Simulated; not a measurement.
## PaRh3 (AuCu3-type structure)

Level of theory: DFT, LDA, scalar-relativistic, collinear spin; plane waves to 420 eV with PAW datasets, Γ-centred 8×8×8 mesh, 0.05 eV Gaussian smearing. The datasets are the program's generated set soft_2.

```
CELL_PARAMETERS angstrom
3.97320 0.00000 0.00000
0.00000 3.97320 0.00000
0.00000 0.00000 3.97320
ATOMIC_POSITIONS crystal
Pa 0.00000 0.00000 0.00000
Rh 0.00000 0.50000 0.50000
Rh 0.50000 0.50000 0.00000
Rh 0.50000 0.00000 0.50000
```

The start was a prototype's sites filled with these elements; the Crystallography Open Database holds the compound in this structure.

Magnetic state: non-magnetic, site spin moments none.

Cell and atoms are those of this level's equilibrium.

The cell has space group Pm-3m (read at 0.01 Å). In it the stress is 0.10, 0.10, 0.10, 0.00, 0.00, 0.00 GPa and the largest force component 0.000 eV/Å. Each change below starts from this cell, without further relaxation. Stress is in GPa, positive in compression, in the order xx, yy, zz, yz, xz, xy; energies are counted from the cell above and are free energies with the smearing's entropy, which match forces and stress in a metal.

Problem. What happens when atom 2 (Rh) is moved by 0.20 Å along y?

Solution. The energy changes by 208.3 meV per cell, and the force on it along the shift is -2.084 eV/Å (−F/u = 10.42 eV/Å²). Stress: 2.25, 2.61, 2.18, 0.00, 0.00, 0.00.
```
atom  Fx (eV/Å)      Fy     Fz
 Pa1      0.000   0.849  0.000
 Rh2      0.000  -2.084  0.000
 Rh3      0.000   0.301  0.000
 Rh4      0.000   0.934  0.000
```
In a harmonic crystal the energy would rise by −½F·u = ½ × 10.42 × 0.20² eV = 208.4 meV, which matches.

Problem. What stress follows from an engineering strain of -1 % in xz, atoms carried along?

Solution. 0.14, 0.10, 0.14, 0.00, 1.07, 0.00 GPa; the energy changes by 2.1 meV per cell.
The change of the stress over the strain gives a clamped-atom stiffness of about 107 GPa for this component.
In a harmonic crystal the energy would rise by V(½Cε² − σ₀ε), with σ₀ the stress of the unstrained cell, = 2.1 meV, which matches.

For elements this heavy, spin–orbit coupling would shift levels and gaps; it isn't included here. The starting moments died out; a magnetic state reached from other starts isn't excluded. The relaxed cell is 5 % smaller in volume than the cell of this structure in the Crystallography Open Database (16.45 Å³/atom, 1973).

Timing: 3 timed runs behind this (inputs of 4 atoms) needed 26 to 51 s of wall time each, on 4 threads of Arm Neoverse N1. Launch command: `dft run input.yaml --threads 4 --pin off --max-ram 4096MiB --backend cpu --events-out ev --progress --plain --runs-dir out`. The hosts were shared, so the times are rough. The program was a development build.
